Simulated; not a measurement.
## Two states of NiF2

```
CELL_PARAMETERS angstrom
4.79098 0.00000 0.00000
0.00000 4.79098 0.00000
0.00000 0.00000 3.14936
ATOMIC_POSITIONS crystal
Ni 0.00000 0.00000 0.00000
Ni 0.50000 0.50000 0.50000
F 0.30400 0.30400 0.00000
F 0.69600 0.69600 0.00000
F 0.80400 0.19600 0.50000
F 0.19600 0.80400 0.50000
```

Level: PBE, with U_eff = 3.92 eV on Ni d (all-electron-ortho-atomic projectors); 420 eV; 5×5×7 Γ-centred mesh; fermi-dirac occupations (width 0.0644 eV); the program, fixed geometry.

State A: Ni1 up, Ni2 down (collinear spin). State B: Ni1 up, Ni2 up (collinear spin).

Q: Compare the two self-consistent states.

A: State A is lower by 7.9 meV an atom at zero smearing.

```json
{"state": "A", "free energy (meV/atom)": "0.0", "largest moment in a small sphere (μB)": "1.73", "net moment (μB/cell)": "0.00", "gap on mesh (eV)": "3.93", "pressure (GPa)": "-3.0", "largest force (eV/Å)": "0.04"}
{"state": "B", "free energy (meV/atom)": "7.9", "largest moment in a small sphere (μB)": "1.75", "net moment (μB/cell)": "4.00", "gap on mesh (eV)": "3.47", "pressure (GPa)": "-2.7", "largest force (eV/Å)": "0.06"}
```

Origin: a known structure type with other elements, at an estimated volume, so it need not be a known compound. Caveats: gaps of Fe, Co and Ni magnets come out low on these datasets; an odd or shifted mesh can miss the band edges, so this level's true gap may be smaller.

Run times: of two timed runs behind this (inputs of 6 atoms), the shorter took 56 s of wall time and the longer 72 s, on one thread (processor not recorded). Launch command: `dft run input.yaml --threads 1 --pin off --max-ram 2560MiB --backend cpu --events-out ev --progress --plain --runs-dir out`. The program was a development build.
